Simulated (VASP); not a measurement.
# Rh: surface energy

Rh, slab, 9 atoms in the cell. R2SCAN; PAW potentials Rh_pv (PBE set).

Crystal: Rh, Fm-3m; Vacuum (Å): 12; k-point spacing in the plane (1/Å): 0.25; Face: (1 0 0); Atomic planes: 9; Free planes on each face: all; Starting cell: bulk cell relaxed first with the same functional.

## Input

INCAR.step1:
```
SYSTEM = Rh
PREC = Accurate ; ENCUT = 370
EDIFF = 1E-6 ; ISMEAR = 1
SIGMA = 0.1 ; LREAL = .FALSE.
LASPH = .TRUE. ; ALGO = Normal
NELM = 120 ; LWAVE = .FALSE.
LCHARG = .FALSE. ; METAGGA = R2SCAN
LMIXTAU = .TRUE. ; KPAR = 4
```

INCAR.step3, as INCAR.step1 but for:
```
- EDIFF = 1E-6
+ EDIFF = 1E-7
+ LVHAR = .TRUE.
+ LVACPOTAV = .TRUE.
+ LDIPOL = .TRUE.
+ IDIPOL = 3
+ DIPOL = 0.5 0.5 0.5
+ AMIN = 0.01
+ IBRION = 2
+ NSW = 80
+ EDIFFG = -0.005
+ ISIF = 2
```

KPOINTS.step1:
```
Automatic mesh
0
Gamma
  10 10 28
  0 0 0
```

KPOINTS.step2:
```
Automatic mesh
0
Gamma
  10 10 1
  0 0 0
```

POSCAR.step1:
```
Rh
1.0
    2.6850430223      0.0000000000      0.0000000000
    0.0000000000      2.6850430223      0.0000000000
    1.3425215112      1.3425215112      1.8986121289
Rh
1
Direct
    0.0000000000      0.0000000000      0.0000000000
```

POSCAR.step2:
```
Rh
1.0
    2.6850430223      0.0000000000      0.0000000000
    0.0000000000      2.6850430223      0.0000000000
    0.0000000000      0.0000000000     27.1888970297
Rh
9
Direct
    0.2500000000      0.2500000000      0.2206783156
    0.7500000000      0.7500000000      0.2905087367
    0.2500000000      0.2500000000      0.3603391578
    0.7500000001      0.7500000001      0.4301695789
    0.2500000001      0.2500000001      0.5000000000
    0.7500000001      0.7500000001      0.5698304211
    0.2500000001      0.2500000001      0.6396608422
    0.7500000001      0.7500000001      0.7094912633
    0.2500000002      0.2500000002      0.7793216844
```

Commands (each step's output is kept before the next begins):
```
cat potpaw_PBE.64/Rh_pv/POTCAR > POTCAR
cp INCAR.step1 INCAR
cp KPOINTS.step1 KPOINTS
cp POSCAR.step1 POSCAR
mpirun -np 4 vasp_std > vasp.out
rm WAVECAR CHG
cp KPOINTS.step2 KPOINTS
cp POSCAR.step2 POSCAR
mpirun -np 4 vasp_std > vasp.out
rm WAVECAR CHG
cp INCAR.step3 INCAR
mpirun -np 4 vasp_std > vasp.out
```

## Result

- Surface energy (J/m²): 2.57
- Surface energy, atoms not relaxed (J/m²): 2.63
- Work function, upper and lower face (eV): 5.12, 5.12

Work function: 5.12 eV on both faces.

Spacings from the top against the bulk: -4.0 %, +1.0 %, +1.2 %.

VASP 6.6.1 took 3689 s on 4 cores (Intel Xeon 6975P-C (Granite Rapids)), a shared host.
